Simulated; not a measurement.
**Elastic constants of TaSO: input and output**

These are results of DFT PBE+D3(BJ), scalar-relativistic, plane waves, PAW, not measurements.

It can be run as:
```bash
dft run input.yaml --threads 1 --pin off --backend cpu --events-out ev --progress --plain --runs-dir out  # memory cap (--max-ram) not shown
```

Input (bare energies are in eV):
```yaml
crystal:
  lattice:
    - [3.1864024604, 0.0, 0.0]
    - [-1.5932012302, 2.7595054774, 0.0]
    - [0.0, 0.0, 5.3440574124]
  atoms:
    - { symbol: Ta, position: [0.0, 0.0, -0.0363041499] }
    - { symbol: S, position: [0.3333333333, 0.6666666667, 0.2646250375] }
    - { symbol: O, position: [0.6666666667, 0.3333333333, 0.7716791124] }
basis:
  ecutwfc: 420
kpoints:
  mp_grid: { grid: [15, 15, 8] }
hamiltonian:
  xc: pbe
  dispersion: d3bj
scf:
  occupations: { method: fermi_dirac, width: 0.15 }
output:
  forces: true
  stress: true
  eigenvalues: true
elastic:
  mode: clamped_ion
  amplitude: 0.005
  stencil: two_point
```

From the output:
```
--- Elastic constants: 3 strain directions × 2 members + reference (group order 6) ---
  dense FFT box of the reference and of every strained cell: 24×24×36
  strains applied: 11, 33, 23; error gains: componentwise 1.00 (the most a stress slope's error grows in a printed constant), spectral 1.41 (1 for all six strains in a standard setting)
  pairwise dispersion correction: d3bj (s6 = 1.0, s8 = 0.7875, a1 = 0.4289, a2_bohr = 4.4407), with the weights of each atom's references fixed at the reference crystal's, and the forces and stress that the weights' published response gives ...
  C = ∂σ_k/∂η_j (tension-positive GPa; Voigt order 11 22 33 23 13 12):
       325.635    102.147    119.967    -54.136     -0.000     -0.000
       102.147    325.635    119.967     54.136     -0.000     -0.000
       119.969    119.969    225.536     -0.000     -0.000     -0.000
       -54.149     54.149      0.000     97.732     -0.000     -0.000
         0.000      0.000      0.000     -0.000     97.732    -54.149
         0.000      0.000      0.000     -0.000    -54.136    111.744
  reference stress σ⁰ (GPa):      0.000      0.000      0.001      0.000      0.000     -0.000
  C* (energy form; C + prestress term) asymmetry max|C*_kj − C*_jk| = 1.292e-2 GPa — a small one proves nothing (zero by symmetry where the batch's group is 432, −43m or m−3m); a large one is finite-difference/SCF noise where every solve ...
  moduli (Voigt/Reuss/Hill, GPa): K = 173.44/169.67/171.56   G = 97.09/73.74/85.41   E = 219.77   ν = 0.286
  mechanically stable: yes (min eigenvalue of sym C = 50.14 GPa)
  strain η (Voigt 11):  stress-route row diagonal C_11 = 325.63 GPa, energy-path curvature d²(F+E_count+ΔE)/dδ²/Ω₀ = 325.64 GPa
         δ    σ_11 (GPa) F (eV) n_scf n_hpsi n_pw
    -5.000e-3      -1.6567      -11405.0640906       9  182349    932
     5.000e-3       1.5996      -11405.0641121       7  150358    941
  strain η (Voigt 33):  stress-route row diagonal C_33 = 225.54 GPa, energy-path curvature d²(F+E_count+ΔE)/dδ²/Ω₀ = 225.51 GPa
         δ    σ_33 (GPa) F (eV) n_scf n_hpsi n_pw
    -5.000e-3      -1.1354      -11405.0644599       9   70354    930
     5.000e-3       1.1199      -11405.0644769       7   58994    942
  strain η (Voigt 23):  stress-route row diagonal C_44 = 97.73 GPa, energy-path curvature d²(F+E_count+ΔE)/dδ²/Ω₀ = 97.74 GPa
         δ    σ_23 (GPa) F (eV) n_scf n_hpsi n_pw
    -5.000e-3      -0.4905      -11405.0649412       8  173881    936
     5.000e-3       0.4869      -11405.0649433       7  148043    936
```

The cell was built by swapping an element in a database structure (itself possibly hypothetical) and relaxing; it need not be the stable form of this composition. In a metal, frequencies and elastic constants depend on the k mesh and the smearing, soft modes and shear constants most. Spin polarisation was left out, and a magnetic state may lie lower. Spin–orbit coupling is left out, which can shift energies with elements as heavy as these.

Clamped-ion constants are upper bounds: once the atoms relax, a strain can turn out softer or unstable.

The PBE+D3(BJ) elastic-constant run behind this (3 atoms in its input) took 3.3 min of wall time on one thread (processor not recorded). The program was a development build.
